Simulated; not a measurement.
GdMg3 (BiF3-type structure, lowered slightly to R-3m when read at 0.01 Å)

Computed with an electronic-structure code (plane waves, PAW, 420 eV cutoff): PBE, scalar-relativistic, collinear spin, Γ-centred 8×8×4 mesh, 0.05 eV Gaussian smearing; PAW files: the program's generated set soft_2.

```
CELL_PARAMETERS angstrom
0.00000 3.68118 3.68118
3.68118 0.00000 3.68118
7.34858 7.34858 0.01378
ATOMIC_POSITIONS crystal
Gd 0.00000 0.00000 0.00000
Mg 0.50000 0.50000 0.25000
Mg 0.24986 0.24986 0.12521
Mg 0.75014 0.75014 0.37479
Gd 0.00000 0.00000 0.50000
Mg 0.50000 0.50000 0.75000
Mg 0.24986 0.24986 0.62521
Mg 0.75014 0.75014 0.87479
```

The compound is reported in the structure type of the start.

Magnetic state: antiferromagnetic, site spin moments Gd 7.13, -7.13 μB.

The cell above was scaled in volume, and shape and atoms were relaxed at each volume within its symmetry. Energies are counted from the cell above.

The cell is relaxed to zero pressure at this level.

```csv
V (Å³/atom),ΔE (meV/atom),P (GPa),largest moment (μB)
23.50,9.8,2.4,7.13
23.88,5.1,1.7,7.13
24.37,1.2,0.8,7.13
24.87,0.0,0.0,7.13
25.37,1.2,-0.7,7.13
25.87,?,?,?
26.61,13.1,-2.3,7.13
27.36,25.5,-3.0,7.13
```

Q: Fill in the withheld row.

A: ΔE (meV/atom): 4.5, P (GPa): -1.4, largest moment (μB): 7.13.

Q: What do the points give for the equilibrium volume, the bulk modulus and its pressure derivative (third-order Birch–Murnaghan)?

A: V0 = 24.87 Å³/atom, B0 = 38 GPa, B0′ = 3.8.

B0·V0 = 38.3 GPa × 24.87 Å³ = 5.95 eV/atom sets the scale: near the minimum ΔE ≈ ½ B0 V0 x², with x = V/V0 − 1, and a pressure of 0.4 GPa squeezes the volume by about 1 %. At the ends of the curve: x = −5.5 % predicts 9.0 meV/atom and the run gives 9.8; x = +10.0 % predicts 29.8 meV/atom and the run gives 25.5. Compression costs more and expansion less than the parabola says, since the crystal stiffens as it shrinks; B0′ measures that.

Without a U the 4f levels of Gd lie too near the Fermi level, so their share of the states there, and what hangs on it, is overstated. Scalar-relativistic only: spin–orbit splittings of the heavy atoms' levels are missing. The run wasn't fully tested for a lower electronic state. Site moments are of spin, integrated over atomic spheres. The run is a metal.

Time and hardware: 8 of the runs behind this (inputs of 8 atoms) took 55 s to 3.1 min of wall time each (median 61 s), on 2 threads of Arm Neoverse V2. Launch command: `dft run input.yaml --threads 2 --pin off --max-ram 2662MiB --backend cpu --events-out ev --progress --plain --runs-dir out`. The hosts were shared, and the program was a development build.
